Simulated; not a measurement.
ZnSe in the h-MgO structure (no longer in that coordination) at its r2SCAN geometry, run at 2 levels of theory. (Calculated; spin-unpolarised; the phase may be known or hypothetical.)

The LDA input:
```yaml
crystal:
  lattice:
    - [4.1513888608, 0.0, 0.0]
    - [-2.0756944304, 3.5952082144, 0.0]
    - [0.0, 0.0, 6.1747439492]
  atoms:
    - { symbol: Zn, position: [0.3333333333, 0.6666666667, 0.25] }
    - { symbol: Zn, position: [0.6666666667, 0.3333333333, 0.75] }
    - { symbol: Se, position: [0.6666666667, 0.3333333333, 0.25] }
    - { symbol: Se, position: [0.3333333333, 0.6666666667, 0.75] }
kpoints:
  mp_grid: { grid: [12, 12, 4] }
  band_path:
    path:
      - [0.0, 0.0, 0.0]
      - [0.5, 0.0, 0.0]
      - [0.3333333333, 0.3333333333, 0.0]
      - [0.0, 0.0, 0.5]
      - [0.5, 0.0, 0.5]
      - [0.3333333333, 0.3333333333, 0.5]
    npoints: 1
hamiltonian:
  xc: lda
scf:
  occupations: { method: fixed }
  n_extra_bands: 5
output:
  forces: true
  stress: true
  eigenvalues: true
```

Main results, then, where recorded, the levels near the gap in eV from the Fermi energy (columns number the bands from 0), one row a point of the path (Γ, M, K, A, L, H):
```
Crystal: 4 atoms, lattice volume = 92.159 Å³
Symmetry: 24 space group operations
Space group: P63/mmc (ITA 194)
```
```
Basis set: ecut = 420 eV, 1767 PW (Γ)
k-points: 57 of 576
SCF 1 converged in 7 iterations: F = -17260.840183 eV  dr2 = 5.19e-8
Free energy (F): -17260.840183 eV
Fermi energy:    6.693717 eV
--- Stress (GPa, compression-positive) ---
       -3.523988       0.000000       0.000000
        0.000000      -3.523988       0.000000
        0.000000       0.000000      -2.866039
  P = ⅓ Tr σ = -3.3047 GPa (-33.047 kbar)
```
```tsv
band_23	band_24	band_25	band_26	band_27	band_28	band_29	band_30
-1.551	-1.551	-0.739	-0.739	0.000	0.121	0.565	4.820
-4.884	-2.972	-2.753	-1.868	-1.338	1.571	2.998	4.835
-4.918	-4.406	-3.015	-2.006	-2.006	4.729	4.729	4.729
-2.677	-1.156	-1.156	-1.156	-1.156	1.365	1.365	5.194
-5.475	-2.461	-2.461	-0.960	-0.960	2.553	2.553	3.579
-5.358	-3.778	-3.778	-0.577	-0.577	3.448	3.448	5.441
```

LDA gives a direct gap of 0.12 eV at Γ.

HSE06. Against the first input these blocks differ (the band path and keys that only write files left aside):
```yaml
kpoints:
  mp_grid: { grid: [6, 6, 4] }
hamiltonian:
  xc: hse06
```

```
Basis set: ecut = 420 eV, 1767 PW (Γ)
k-points: 21 of 144
SCF 1 stopped early in 4 iterations: F = -17578.313877 eV  dr2 = 5.69e-6
Exchange kernel: α = 0.2500, screened, ω = 0.2079 Å⁻¹, Wigner–Seitz truncation, v(0) = 1046.8119 eV·Å³, q-mesh 6×6×4
SCF 2 stopped early in 6 iterations: F = -17581.609981 eV  dr2 = 1.26e-5
hybrid outer 1: dexx = +2.745e-2 eV, tail = 1.59e-4 eV
SCF 3 converged in 5 iterations: F = -17581.609218 eV  dr2 = 5.66e-9
hybrid outer 2: dexx = +2.033e-6 eV, tail = 7.74e-8 eV, Δε = 3.90e-3 eV
Free energy (F): -17581.609213 eV
Fermi energy:    6.428880 eV
--- Stress (GPa, compression-positive) ---
        1.339685       0.000000       0.000000
        0.000000       1.339685       0.000000
        0.000000       0.000000       0.483887
  P = ⅓ Tr σ = 1.0544 GPa (10.544 kbar)
```
```tsv
band_23	band_24	band_25	band_26	band_27	band_28	band_29	band_30
-1.677	-1.677	-0.786	-0.786	0.000	1.385	1.909	5.960
-5.084	-3.142	-2.990	-1.932	-1.454	2.685	4.239	5.894
-5.128	-4.617	-3.127	-2.183	-2.183	5.667	6.066	6.066
-2.772	-1.246	-1.246	-1.246	-1.246	2.651	2.651	6.337
-5.833	-2.584	-2.584	-1.050	-1.050	3.710	3.710	4.672
-5.679	-3.949	-3.949	-0.672	-0.672	4.545	4.545	6.929
```

With HSE06 the gap is 1.38 eV and direct, at Γ. With the atoms held, the mean pressure is +1.1 GPa (compression positive). (The program warns that its thresholds are loose for a hybrid's stress.)

Small level splittings and stresses of the hybrids carry the error of their coarser meshes.

Totals of different functionals can't be compared.

Spin-orbit coupling is left out.

The meshes of the hybrids are coarse, so their gaps aren't converged to the digits shown.

Time and hardware: 5 timed runs behind this (inputs of 4 atoms) took 12 s to 12 min of wall time each (median 67 s), on 2 threads of Intel Xeon at 2.5 GHz (Skylake/Cascade Lake). For example: LDA single point, 12 s; r2SCAN relaxation, 67 s; HSE06 single point, 12 min. Launch command: `dft run input.yaml --threads 2 --pin off --max-ram 2211MiB --backend cpu --events-out ev --progress --plain --runs-dir out`. This isn't a like-for-like benchmark. The hosts were shared with other jobs. The program was a development build.
